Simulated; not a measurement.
Single point with PBE, collinear spin. Cutoff 420 eV, PAW datasets, 3×3×3 (shifted by 0, 0.5, 0.5 steps) k mesh, fermi-dirac filling (width 0.1 eV).

Computed maps in the lattice plane spanned by a (left to right, 5.76 Å, 17 points from zero) and c (bottom to top, 5.79 Å, 18 points from zero), 91° apart, at height 0.718 along b. The fields are smooth PAW ones with compensation charges, not the true ones near nuclei.

Valence density. Digits on a logarithmic scale: 0 up to 0.03 e/Å³, each further digit a factor of 1.6, 9 from 1.3 e/Å³ up:
```
43589997567999986
43357764457999975
32234443346788764
32334432234567654
33455543223566664
55677764323578876
66799976434689997
67899996434799998
67999997435799997
66899996434689996
56789975433567765
44677764323445544
23456654222334432
23467765323344432
23589997434555543
34799999645777764
44899999657899975
44799999667999986
```

**Question.** The cell is YbAsSe2. Which atoms lie within 0.2 Å of this plane, and where (fractions of a and c)?

**Answer.** Yb at (0.28, 0.06), As at (0.80, 0.54), Se at (0.24, 0.51), Se at (0.74, 0.97). The whole cell:
```
CELL_PARAMETERS angstrom
5.76032 0.00000 0.00000
-0.15320 5.78897 0.00000
-0.08406 -0.27698 5.78040
ATOMIC_POSITIONS crystal
Yb 0.28051 0.71827 0.05509
Yb 0.71949 0.28173 0.94491
As 0.19532 0.25035 0.46241
As 0.80468 0.74965 0.53759
Se 0.24050 0.73007 0.50507
Se 0.75950 0.26993 0.49493
Se 0.25594 0.26957 0.03252
Se 0.74406 0.73043 0.96748
```

The state carries no moments; the state need not be the lowest.

Origin: a known structure type with other elements, at an estimated volume, so it need not be a known compound. Caveats: the input typed no starting moments; the k mesh is coarse if the cell is a metal; atoms or cell far from equilibrium; f levels without a U or exact exchange are poorly placed.

Time and hardware: the run behind this (8 atoms in its input) took 2.7 min of wall time on one thread of Intel Xeon Platinum 8259CL (Skylake/Cascade Lake). The command was `dft run input.yaml --threads 1 --pin off --max-ram 2560MiB --backend cpu --events-out ev --progress --plain --runs-dir out`. The host was shared with other jobs. The program was a development build.
